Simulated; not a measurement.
An input:

```yaml
crystal:
  lattice:
    - [-3.0543522403, 3.1471101624, 1.2620160674]
    - [3.1471101624, -3.0543522403, 1.2620160674]
    - [1.642451172, 1.642451172, -1.0921297632]
  atoms:
    - { symbol: Fe, position: [0.0025070986, 0.9974929014, 0.0], spin: 1.865 }
    - { symbol: Fe, position: [0.7474929014, 0.2525070986, 0.5], spin: -1.865 }
hamiltonian:
  xc: blyp
  pseudopotentials:
    kind: paw
    paw:
      Fe: "pseudopotentials/Fe.paw"
basis:
  ecutwfc: 420
  fft_grid_basis: typed
kpoints:
  mp_grid: { grid: [16, 16, 15], shift: [0, 0, 0] }
magnetization:
  spin_polarized: true
scf:
  occupations: { method: fermi_dirac, width: 0.05 }
  lower_state_search: "off"
output:
  stress: true
```

and its output:

```
Engine: dft, x86_64-unknown-linux-gnu
Pseudopotentials: kind: paw
Pseudopotential: Fe, paw, valence charge 16, recommended cutoff 420 eV (normal) 
Functional definition: BLYP
  parameter beta = 0.0042
  parameter a = 0.04918
  parameter b = 0.132
  parameter c = 0.2533
  parameter d = 0.349
  exchange = b88_x(beta = beta)
  correlation = lyp_c(a = a, b = b, c = c, d = d)
Crystal: 2 atoms, lattice volume = 26.337 Å³
Basis set: ecut = 420 eV, 511 PW (Γ), exchange–correlation on 64×64×36 points (8 copies of the dense FFT grid, shifted against one another)
Bands: 22, of which v1, the nominal top of the filled ones, is band 16 counted from 1 (15 counted from 0)
Symmetry: 2 space group operations
Space group: C2 (ITA 5), of the structure as read, at distance tolerance 3.0e-5 Å
Magnetic group: BNS 15.88 (UNI 95), of the structure as read, at distance tolerance 3.0e-5 Å
k-points: 1025 of 3840 (time reversal used)
Non-local potential: Fe, projectors of the file, l = 0: 3, l = 1: 2, l = 2: 3, l = 3: 1
PAW form: soft (Blöchl's): semilocal exchange-correlation on the pseudo side does not see the compensation charge
PAW frozen core: Fe, regenerated for the run's functional, and the local potential with it (the file was generated under x = pbe(κ = 0.804, μ = 0.2195149727645171), c = pbe(β = 0.06672455060314922))
PAW one-centre angular grid: Fe, 590 points (default); XC on 64 Gauss nodes
Initial density: superposition of atomic densities (chi_scale 0.1, normalization cell)
Starting moments: Σ|m| = 3.73 μB on 2 of 2 sites
Starting magnetic order: antiferromagnet; an inversion exchanges its spin sublattices: spin-degenerate at every k-point
Initial wavefunctions: pseudopotential atomic-orbital guess
Functional: x = b88, c = lyp
iter 1 solved again at ethr=4.32e-4 eV; its pass at ethr=3.10e-3 eV (dr2=1.38e-1 eV) is discarded
SCF iter   1: F=—  HF=-8975.547814 eV  |F-HF|=—  |Δ(HF+E_count)|=         —  Δρ=3.64e-2 (↑3.64e-2 ↓3.64e-2)  dr2=1.39e-1  dr2_m=2.37e-1  M=0.000 μB ∫|m|=3.967 μB  β_m=1.00  ethr=4.32e-4  ⟨swp⟩=1.0  Hψ=229238  notcnv=0
SCF iter   2: F=—  HF=-8975.524111 eV  |F-HF|=—  |Δ(HF+E_count)|=   2.37e-2  Δρ=1.73e-2 (↑1.73e-2 ↓1.73e-2)  dr2=6.24e-2  dr2_m=3.70e-2  M=0.000 μB ∫|m|=4.180 μB  β_m=1.00  ethr=4.32e-4  ⟨swp⟩=2.2  Hψ=75755  notcnv=0
SCF iter   3: F=—  HF=-8975.541127 eV  |F-HF|=—  |Δ(HF+E_count)|=   1.70e-2  Δρ=6.02e-3 (↑6.01e-3 ↓6.02e-3)  dr2=4.77e-3  dr2_m=6.26e-3  M=0.000 μB ∫|m|=4.265 μB  β_m=1.00  ethr=1.95e-4  ⟨swp⟩=3.0  Hψ=87300  notcnv=0
SCF iter   4: F=—  HF=-8975.607236 eV  |F-HF|=—  |Δ(HF+E_count)|=   6.61e-2  Δρ=4.60e-3 (↑4.60e-3 ↓4.58e-3)  dr2=1.43e-3  dr2_m=4.04e-3  M=-0.000 μB ∫|m|=4.333 μB  β_m=1.00  ethr=1.49e-5  ⟨swp⟩=2.0  Hψ=89303  notcnv=0  defer=2
SCF iter   5: F=—  HF=-8975.651185 eV  |F-HF|=—  |Δ(HF+E_count)|=   4.39e-2  Δρ=3.83e-3 (↑3.42e-3 ↓3.83e-3)  dr2=2.91e-4  dr2_m=2.98e-3  M=0.001 μB ∫|m|=4.392 μB  β_m=1.00  ethr=4.45e-6  ⟨swp⟩=2.0  Hψ=92701  notcnv=0  defer=6
SCF iter   6: F=—  HF=-8975.678553 eV  |F-HF|=—  |Δ(HF+E_count)|=   2.74e-2  Δρ=3.93e-3 (↑3.93e-3 ↓1.91e-3)  dr2=1.98e-3  dr2_m=1.81e-3  M=-0.006 μB ∫|m|=4.437 μB  β_m=1.00  ethr=9.10e-7  ⟨swp⟩=2.0  Hψ=84097  notcnv=0  defer=8
SCF iter   7: F=—  HF=-8975.696342 eV  |F-HF|=—  |Δ(HF+E_count)|=   1.78e-2  Δρ=2.53e-3 (↑2.46e-3 ↓2.53e-3)  dr2=3.05e-4  dr2_m=1.28e-3  M=-0.002 μB ∫|m|=4.473 μB  β_m=1.00  ethr=9.10e-7  ⟨swp⟩=2.0  Hψ=81893  notcnv=0  defer=8
SCF iter   8: F=—  HF=-8975.707440 eV  |F-HF|=—  |Δ(HF+E_count)|=   1.11e-2  Δρ=1.87e-3 (↑1.47e-3 ↓1.87e-3)  dr2=2.86e-4  dr2_m=5.80e-4  M=0.001 μB ∫|m|=4.500 μB  β_m=0.30  ethr=9.10e-7  ⟨swp⟩=2.0  Hψ=85054  notcnv=0  defer=8
Mixer restart at iter 8: flushing history
spin-set hold released at iteration 8 (site moments contracting): the magnetisation degrees of freedom join the quasi-Newton model from the next iteration; the mixer history was flushed
SCF iter   9: F=—  HF=-8975.716413 eV  |F-HF|=—  |Δ(HF+E_count)|=   8.97e-3  Δρ=3.80e-3 (↑3.80e-3 ↓1.38e-3)  dr2=2.25e-3  dr2_m=1.57e-3  M=-0.008 μB ∫|m|=4.523 μB  β_m=0.65  ethr=8.94e-7  ⟨swp⟩=2.0  Hψ=78721  notcnv=0  defer=8
SCF iter  10: F=—  HF=-8975.742749 eV  |F-HF|=—  |Δ(HF+E_count)|=   2.63e-2  Δρ=2.08e-2 (↑1.59e-2 ↓2.08e-2)  dr2=4.33e-1  dr2_m=6.90e-3  M=0.109 μB ∫|m|=4.550 μB  β_m=0.11  ethr=8.94e-7  ⟨swp⟩=2.8  Hψ=97422  notcnv=0  defer=8  recentre
SCF iter  11: F=—  HF=-8975.722087 eV  |F-HF|=—  |Δ(HF+E_count)|=   2.07e-2  Δρ=3.90e-3 (↑3.90e-3 ↓1.44e-3)  dr2=2.41e-3  dr2_m=1.61e-3  M=-0.008 μB ∫|m|=4.546 μB  β_m=0.22  ethr=8.94e-7  ⟨swp⟩=2.4  Hψ=102149  notcnv=0  defer=16
SCF iter  12: F=—  HF=-8975.727367 eV  |F-HF|=—  |Δ(HF+E_count)|=   5.28e-3  Δρ=2.93e-3 (↑2.92e-3 ↓2.93e-3)  dr2=1.99e-5  dr2_m=2.04e-3  M=0.000 μB ∫|m|=4.610 μB  β_m=0.34  ethr=8.94e-7  ⟨swp⟩=2.0  Hψ=88240  notcnv=0  defer=40
SCF iter  13: F=—  HF=-8975.727878 eV  |F-HF|=—  |Δ(HF+E_count)|=   5.11e-4  Δρ=3.37e-4 (↑3.37e-4 ↓3.30e-4)  dr2=2.80e-5  dr2_m=1.19e-5  M=-0.000 μB ∫|m|=4.653 μB  β_m=0.53  ethr=6.20e-8  ⟨swp⟩=2.6  Hψ=81573  notcnv=0  defer=42
SCF iter  14: F=—  HF=-8975.727889 eV  |F-HF|=—  |Δ(HF+E_count)|=   1.12e-5  Δρ=1.96e-4 (↑1.96e-4 ↓1.95e-4)  dr2=1.03e-6  dr2_m=8.50e-6  M=0.000 μB ∫|m|=4.652 μB  β_m=0.69  ethr=6.20e-8  ⟨swp⟩=2.0  Hψ=72646  notcnv=0  defer=43
SCF iter  15: F=—  HF=-8975.727901 eV  |F-HF|=—  |Δ(HF+E_count)|=   1.17e-5  Δρ=8.44e-5 (↑8.44e-5 ↓8.16e-5)  dr2=5.26e-7  dr2_m=1.33e-6  M=0.000 μB ∫|m|=4.655 μB  β_m=0.85  ethr=3.23e-9  ⟨swp⟩=2.0  Hψ=78315  notcnv=0  defer=43
SCF iter  16: F=—  HF=-8975.727904 eV  |F-HF|=—  |Δ(HF+E_count)|=   3.25e-6  Δρ=2.39e-5 (↑2.39e-5 ↓2.03e-5)  dr2=4.96e-7  dr2_m=3.94e-8  M=0.000 μB ∫|m|=4.657 μB  β_m=0.77  ethr=1.64e-9  ⟨swp⟩=2.0  Hψ=78533  notcnv=0  defer=43
SCF iter  17: F=—  HF=-8975.727904 eV  |F-HF|=—  |Δ(HF+E_count)|=   3.16e-8  Δρ=1.04e-5 (↑1.04e-5 ↓9.09e-6)  dr2=1.73e-7  dr2_m=9.79e-9  M=0.000 μB ∫|m|=4.657 μB  β_m=0.66  ethr=1.55e-9  ⟨swp⟩=2.0  Hψ=60816  notcnv=0  defer=43
SCF iter  18: F=—  HF=-8975.727904 eV  |F-HF|=—  |Δ(HF+E_count)|=   3.01e-8  Δρ=3.42e-5 (↑3.42e-5 ↓3.41e-5)  dr2=1.49e-6  dr2_m=1.97e-8  M=0.000 μB ∫|m|=4.657 μB  β_m=0.41  ethr=3.13e-10  ⟨swp⟩=4.0  Hψ=135129  notcnv=0  recentre
iter 19 met the thresholds in force, and the SCF goes on: an eigenvalue changes by 1.26 meV, over its tolerance of 0.50 meV (output.eigenvalues, Limitations)
SCF iter  19: F=-8975.727904 eV  HF=-8975.727904 eV  |F-HF|=4.71e-8  |Δ(HF+E_count)|=   6.34e-8  Δρ=8.43e-6 (↑8.43e-6 ↓7.41e-6)  dr2=5.21e-8  dr2_m=5.04e-9  M=0.000 μB ∫|m|=4.657 μB  β_m=0.39  ethr=3.13e-10  ⟨swp⟩=2.5  Hψ=140059  notcnv=0
SCF iter  20: F=-8975.727904 eV  HF=-8975.727904 eV  |F-HF|=1.05e-8  |Δ(HF+E_count)|=  4.78e-10  Δρ=4.02e-6 (↑4.02e-6 ↓3.67e-6)  dr2=1.18e-8  dr2_m=1.31e-9  M=0.000 μB ∫|m|=4.657 μB  ethr=1.63e-10  ⟨swp⟩=2.1  Hψ=131932  notcnv=0
SCF 1 converged in 20 iterations: F = -8975.727904 eV  dr2 = 1.18e-8
SCF converged after 20 iterations
an eigenvalue changed by more than its tolerance at an iteration that met the thresholds in force, so the SCF went on 1 time: the last check found none over its tolerance
Magnetization: 0.0000 μB (16.0000 up, 16.0000 down)
Absolute magnetization: 4.6569 μB (∫|ρ↑−ρ↓|, with the PAW one-centre terms)
Spin contamination: 2.0240 ħ² per cell (⟨S²⟩ above its minimum at these occupations)
Per-site moments (μB) at R_I (Å): [(2.259450402562492, 1.0425684555463124), (-2.2594293271158628, 1.0425684555463124)]
Free energy (F): -8975.727904 eV
Harris-Foulkes:  -8975.727904 eV  (|F-HF|=1.05e-8)
Internal energy: -8975.700589 eV  (E = F + TS)
E sigma→0 (E₀):  -8975.714246 eV
Entropy (-TS):   -0.027315 eV (-13.657 meV/atom)
Fermi energy:    16.158683 eV
--- Per-component energies (eV) ---
  E_band       = -500.065852
  E_kinetic    = 696.033319
  E_local      = -4512.114147  (includes V_loc(G=0)·N_el)
  E_nonlocal   = 436.358912
  E_hartree    = 1886.201344
  E_xc         = -229.842463
  E_vxc        = -295.103595  (∫ρ·V_xc dr)
  E_paw        = -2753.505680  (= ΣΔE_a)
  E_vpaw       = -597.646627  (= ΣTr[D̂ρ^β])
  E_aug_tail   = 0.001544  (compensation charges beyond the density's cutoff)
  E_ewald      = -4498.853315
  E_core_change = 0.019898  (= ΣΔE_core)
  E_smearing   = -0.027315  (= −TS)
  E_closure    = 0.000000  (closes the sum)
  Σ components = -8975.727904   (vs F -8975.727904, Δ=0.00e0)
--- Stress (GPa, compression-positive) ---
      -11.279757      -1.621776       0.695889
       -1.621776     -11.279757       0.695889
        0.695895       0.695895     -13.776119
  P = ⅓ Tr σ = -12.1119 GPa (-121.119 kbar)
```

Launched by

```sh
dft run input.yaml --threads 2 --pin off --max-ram 5120MiB --backend cpu --events-out ev --progress --plain --runs-dir out
```

On 2 threads of Intel(R) Xeon(R) Platinum 8488C (Sapphire Rapids) (shared host) this took about 160 s of wall time and 270 s of CPU time, with 1.3 GiB at the peak.
